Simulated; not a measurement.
**Au started in the widest void in zincblende BN, 65 atoms, charge +1**

A calculation with the program (PAW, plane waves); the settings stand in the input.

The input as it was run:

```yaml
crystal:
  lattice:
    - [7.211591, 0.000000, 0.000000]
    - [0.000000, 7.211591, 0.000000]
    - [0.000000, 0.000000, 7.211591]
  atoms:
    - { symbol: B, position: [0.005519, 0.998748, 0.999477] }
    - { symbol: B, position: [0.005547, 0.997066, 0.502991] }
    - { symbol: B, position: [0.999077, 0.504506, 0.979723] }
    - { symbol: B, position: [0.999676, 0.490438, 0.523645] }
    - { symbol: B, position: [0.505433, 0.996237, 0.999428] }
    - { symbol: B, position: [0.505809, 0.999361, 0.502962] }
    - { symbol: B, position: [0.511259, 0.491109, 0.993287] }
    - { symbol: B, position: [0.511528, 0.504528, 0.508933] }
    - { symbol: B, position: [0.260107, 0.241350, 0.994823] }
    - { symbol: B, position: [0.256730, 0.243980, 0.504988] }
    - { symbol: B, position: [0.256736, 0.751513, 0.997454] }
    - { symbol: B, position: [0.260772, 0.754912, 0.508382] }
    - { symbol: B, position: [0.752699, 0.241446, 0.994962] }
    - { symbol: B, position: [0.753482, 0.246342, 0.502604] }
    - { symbol: B, position: [0.753493, 0.749108, 0.999838] }
    - { symbol: B, position: [0.753625, 0.753633, 0.507155] }
    - { symbol: B, position: [0.257324, 0.998069, 0.251261] }
    - { symbol: B, position: [0.256053, 0.997918, 0.751401] }
    - { symbol: B, position: [0.019874, 0.498725, 0.252360] }
    - { symbol: B, position: [0.257326, 0.497769, 0.751549] }
    - { symbol: B, position: [0.754628, 0.997768, 0.251517] }
    - { symbol: B, position: [0.754683, 0.997652, 0.751158] }
    - { symbol: B, position: [0.740641, 0.497184, 0.250682] }
    - { symbol: B, position: [0.754625, 0.498035, 0.751262] }
    - { symbol: B, position: [0.999076, 0.226223, 0.257976] }
    - { symbol: B, position: [0.005515, 0.245978, 0.752251] }
    - { symbol: B, position: [0.999674, 0.770151, 0.243907] }
    - { symbol: B, position: [0.005544, 0.749493, 0.750572] }
    - { symbol: B, position: [0.511262, 0.239800, 0.244601] }
    - { symbol: B, position: [0.505421, 0.245938, 0.749715] }
    - { symbol: B, position: [0.511520, 0.755455, 0.258018] }
    - { symbol: B, position: [0.505823, 0.749469, 0.752842] }
    - { symbol: N, position: [0.130752, 0.121735, 0.127243] }
    - { symbol: N, position: [0.130809, 0.121009, 0.628668] }
    - { symbol: N, position: [0.092810, 0.646661, 0.101446] }
    - { symbol: N, position: [0.130884, 0.622450, 0.628235] }
    - { symbol: N, position: [0.637534, 0.117432, 0.125734] }
    - { symbol: N, position: [0.630723, 0.123052, 0.626608] }
    - { symbol: N, position: [0.631657, 0.623630, 0.125939] }
    - { symbol: N, position: [0.638094, 0.623920, 0.632142] }
    - { symbol: N, position: [0.412978, 0.336639, 0.090148] }
    - { symbol: N, position: [0.381151, 0.374216, 0.626953] }
    - { symbol: N, position: [0.381161, 0.873478, 0.127700] }
    - { symbol: N, position: [0.380241, 0.879447, 0.632928] }
    - { symbol: N, position: [0.883132, 0.376561, 0.130057] }
    - { symbol: N, position: [0.874856, 0.371321, 0.634182] }
    - { symbol: N, position: [0.874867, 0.880680, 0.124823] }
    - { symbol: N, position: [0.882244, 0.873178, 0.626692] }
    - { symbol: N, position: [0.381246, 0.122812, 0.375644] }
    - { symbol: N, position: [0.380008, 0.116960, 0.870441] }
    - { symbol: N, position: [0.415098, 0.660775, 0.414267] }
    - { symbol: N, position: [0.381256, 0.622155, 0.876293] }
    - { symbol: N, position: [0.874399, 0.115678, 0.378248] }
    - { symbol: N, position: [0.882040, 0.122843, 0.876357] }
    - { symbol: N, position: [0.883676, 0.619060, 0.372561] }
    - { symbol: N, position: [0.874403, 0.624749, 0.869179] }
    - { symbol: N, position: [0.092813, 0.347965, 0.400143] }
    - { symbol: N, position: [0.130749, 0.373760, 0.875218] }
    - { symbol: N, position: [0.130882, 0.874755, 0.375929] }
    - { symbol: N, position: [0.130809, 0.875179, 0.874500] }
    - { symbol: N, position: [0.631672, 0.372455, 0.377116] }
    - { symbol: N, position: [0.637523, 0.372239, 0.870930] }
    - { symbol: N, position: [0.638088, 0.878647, 0.377415] }
    - { symbol: N, position: [0.630727, 0.873116, 0.876545] }
    - { symbol: Au, position: [0.285811, 0.499787, 0.253150] }
  symmetry: { detect: false }
kpoints:
  mp_grid: { grid: [1, 1, 1], shift: [0.25, 0.25, 0.25] }
hamiltonian:
  xc: pbesol
total_charge: 1
scf:
  occupations: { method: fermi_dirac, width: 0.01 }
neb:
  images: 5
  f_tol: 0.06
  max_iterations: 90
  relax_end_points: true
  final_atoms:
    - { symbol: B, position: [0.005519, 0.998748, 0.999477] }
    - { symbol: B, position: [0.005547, 0.997066, 0.502991] }
    - { symbol: B, position: [0.999077, 0.504506, 0.979723] }
    - { symbol: B, position: [0.999676, 0.490438, 0.523645] }
    - { symbol: B, position: [0.505433, 0.996237, 0.999428] }
    - { symbol: B, position: [0.505809, 0.999361, 0.502962] }
    - { symbol: B, position: [0.511259, 0.491109, 0.993287] }
    - { symbol: B, position: [0.511528, 0.504528, 0.508933] }
    - { symbol: B, position: [0.260107, 0.241350, 0.994823] }
    - { symbol: B, position: [0.256730, 0.243980, 0.504988] }
    - { symbol: B, position: [0.256736, 0.751513, 0.997454] }
    - { symbol: B, position: [0.260772, 0.754912, 0.508382] }
    - { symbol: B, position: [0.752699, 0.241446, 0.994962] }
    - { symbol: B, position: [0.753482, 0.246342, 0.502604] }
    - { symbol: B, position: [0.753493, 0.749108, 0.999838] }
    - { symbol: B, position: [0.753625, 0.753633, 0.507155] }
    - { symbol: B, position: [0.257324, 0.998069, 0.251261] }
    - { symbol: B, position: [0.256053, 0.997918, 0.751401] }
    - { symbol: B, position: [0.019874, 0.498725, 0.252360] }
    - { symbol: B, position: [0.257326, 0.497769, 0.751549] }
    - { symbol: B, position: [0.754628, 0.997768, 0.251517] }
    - { symbol: B, position: [0.754683, 0.997652, 0.751158] }
    - { symbol: B, position: [0.740641, 0.497184, 0.250682] }
    - { symbol: B, position: [0.754625, 0.498035, 0.751262] }
    - { symbol: B, position: [0.999076, 0.226223, 0.257976] }
    - { symbol: B, position: [0.005515, 0.245978, 0.752251] }
    - { symbol: B, position: [0.999674, 0.770151, 0.243907] }
    - { symbol: B, position: [0.005544, 0.749493, 0.750572] }
    - { symbol: B, position: [0.511262, 0.239800, 0.244601] }
    - { symbol: B, position: [0.505421, 0.245938, 0.749715] }
    - { symbol: B, position: [0.511520, 0.755455, 0.258018] }
    - { symbol: B, position: [0.505823, 0.749469, 0.752842] }
    - { symbol: N, position: [0.130752, 0.121735, 0.127243] }
    - { symbol: N, position: [0.130809, 0.121009, 0.628668] }
    - { symbol: N, position: [0.092810, 0.646661, 0.101446] }
    - { symbol: N, position: [0.130884, 0.622450, 0.628235] }
    - { symbol: N, position: [0.637534, 0.117432, 0.125734] }
    - { symbol: N, position: [0.630723, 0.123052, 0.626608] }
    - { symbol: N, position: [0.631657, 0.623630, 0.125939] }
    - { symbol: N, position: [0.638094, 0.623920, 0.632142] }
    - { symbol: N, position: [0.412978, 0.336639, 0.090148] }
    - { symbol: N, position: [0.381151, 0.374216, 0.626953] }
    - { symbol: N, position: [0.381161, 0.873478, 0.127700] }
    - { symbol: N, position: [0.380241, 0.879447, 0.632928] }
    - { symbol: N, position: [0.883132, 0.376561, 0.130057] }
    - { symbol: N, position: [0.874856, 0.371321, 0.634182] }
    - { symbol: N, position: [0.874867, 0.880680, 0.124823] }
    - { symbol: N, position: [0.882244, 0.873178, 0.626692] }
    - { symbol: N, position: [0.381246, 0.122812, 0.375644] }
    - { symbol: N, position: [0.380008, 0.116960, 0.870441] }
    - { symbol: N, position: [0.415098, 0.660775, 0.414267] }
    - { symbol: N, position: [0.381256, 0.622155, 0.876293] }
    - { symbol: N, position: [0.874399, 0.115678, 0.378248] }
    - { symbol: N, position: [0.882040, 0.122843, 0.876357] }
    - { symbol: N, position: [0.883676, 0.619060, 0.372561] }
    - { symbol: N, position: [0.874403, 0.624749, 0.869179] }
    - { symbol: N, position: [0.092813, 0.347965, 0.400143] }
    - { symbol: N, position: [0.130749, 0.373760, 0.875218] }
    - { symbol: N, position: [0.130882, 0.874755, 0.375929] }
    - { symbol: N, position: [0.130809, 0.875179, 0.874500] }
    - { symbol: N, position: [0.631672, 0.372455, 0.377116] }
    - { symbol: N, position: [0.637523, 0.372239, 0.870930] }
    - { symbol: N, position: [0.638088, 0.878647, 0.377415] }
    - { symbol: N, position: [0.630727, 0.873116, 0.876545] }
    - { symbol: Au, position: [0.160811, 0.374787, 0.128150] }
```

Launch command:

```sh
dft run in.yaml --threads 8 --pin off --max-ram 118750MiB --runs-dir r --events-out ev --progress --plain --backend cuda --devices 0,
```

The output:

```
2     0.00103272     0.00170562
  atom  36  N      0.00053196    -0.00011318     0.00095266
  atom  37  N     -0.00016758     0.00054135    -0.00142855
  atom  38  N     -0.00056655    -0.00031204     0.00114476
  atom  39  N     -0.00011374    -0.00030735     0.00129219
  atom  40  N      0.00025573     0.00079780    -0.00098402
  atom  41  N      0.00146838     0.00113991     0.00000477
  atom  42  N     -0.00015763    -0.00003375     0.00053841
  atom  43  N     -0.00015245     0.00000258     0.00030165
  atom  44  N      0.00028813     0.00056394     0.00020329
  atom  45  N     -0.00090102    -0.00093826     0.00127370
  atom  46  N      0.00028296     0.00017687    -0.00002037
  atom  47  N      0.00039758    -0.00038990    -0.00018729
  atom  48  N     -0.00084883    -0.00057761     0.00010335
  atom  49  N     -0.00079278    -0.00008585     0.00001328
  atom  50  N      0.00021538     0.00053231     0.00021362
  atom  51  N      0.00120638     0.00082520    -0.00074068
  atom  52  N     -0.00085704    -0.00033347     0.00048219
  atom  53  N      0.00094139     0.00014114    -0.00115288
  atom  54  N     -0.00152412    -0.00024964     0.00042822
  atom  55  N      0.00021820    -0.00021132     0.00198258
  atom  56  N      0.00091952    -0.00071227     0.00045520
  atom  57  N     -0.00014923     0.00018969     0.00279310
  atom  58  N      0.00006559     0.00064534    -0.00077649
  atom  59  N      0.00079152     0.00073789    -0.00047990
  atom  60  N      0.00009632    -0.00094540     0.00059438
  atom  61  N      0.00067012     0.00179636    -0.00079027
  atom  62  N     -0.00072192    -0.00150323     0.00067209
  atom  63  N     -0.00023365    -0.00099567     0.00085594
  atom  64  N     -0.00015456     0.00106844    -0.00025438
  atom  65  Au     0.00168537    -0.00108580     0.00244387
  max |Σ_I F_I| component: 5.72e-5 eV/Å
End of that report.
Error: Image 6 of the NEB, an end point, was to be relaxed (`neb.relax_end_points`), and it is not shown to lie in another minimum than the other end point. Relax both end points, each by itself: where they come to one geometry there is no path between them; else run the band between what they come to
```

The run did not converge.

Cost: the PBEsol path search behind this (65 atoms in its input) lasted 12 s of wall time on one NVIDIA GB300 GPU, with 8 threads of Arm Neoverse V2. The host was shared with other jobs. The program was a development build.
